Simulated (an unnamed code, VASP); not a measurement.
**AlP in VASP and in the unnamed code**

```
CELL_PARAMETERS angstrom
3.86657 0.00000 0.00000
-1.93328 3.34855 0.00000
0.00000 0.00000 6.35211
ATOMIC_POSITIONS crystal
Al 0.33333 0.66667 0.00016
Al 0.66667 0.33333 0.50016
P 0.33333 0.66667 0.37484
P 0.66667 0.33333 0.87484
```

Alike in both runs: task single point; functional r2SCAN; k mesh 6 × 6 × 4; no spin polarisation.

```csv
,VASP,unnamed code
version,VASP 6.6.1,unnamed code
potentials or method,"VASP PAW PBE potentials, release 64 (Al, P)",plane waves
plane-wave cutoff (eV),520,500
occupations,"gaussian, width 0.01 eV",fixed
valence electrons in the cell,16,16
```

```csv
,VASP,unnamed code,unnamed code less VASP
gap on the k mesh at the Fermi level (eV),2.30,2.30,-0.005
pressure (GPa),-0.3,0.0,+0.32
largest component of the traceless stress (GPa),0.04,0.09,+0.049
rms of the force components (eV/Å),0.002,0.004,+0.0025
```

Atom by atom the forces differ by 0.003 eV/Å (rms over components).

Caveats: the PAW data sets were made with another functional, which shifts forces and pressure a little (VASP). r2SCAN opens gaps a little over a GGA but as a rule still falls short of measured ones. A k mesh can miss the band edges.

Time and hardware:

- unnamed code: 1 s of wall time on 4 threads of an Intel Xeon Platinum 8488C (Sapphire Rapids), started by `dft run input.yaml --threads 4 --pin off --max-ram 3686MiB --backend cpu --events-out ev --progress --plain --runs-dir out`.

Each time is that of a single run on a shared host, so it is rough. A run may also have computed things that aren't shown. The unnamed code was a development build. These times show the scale of the cost.
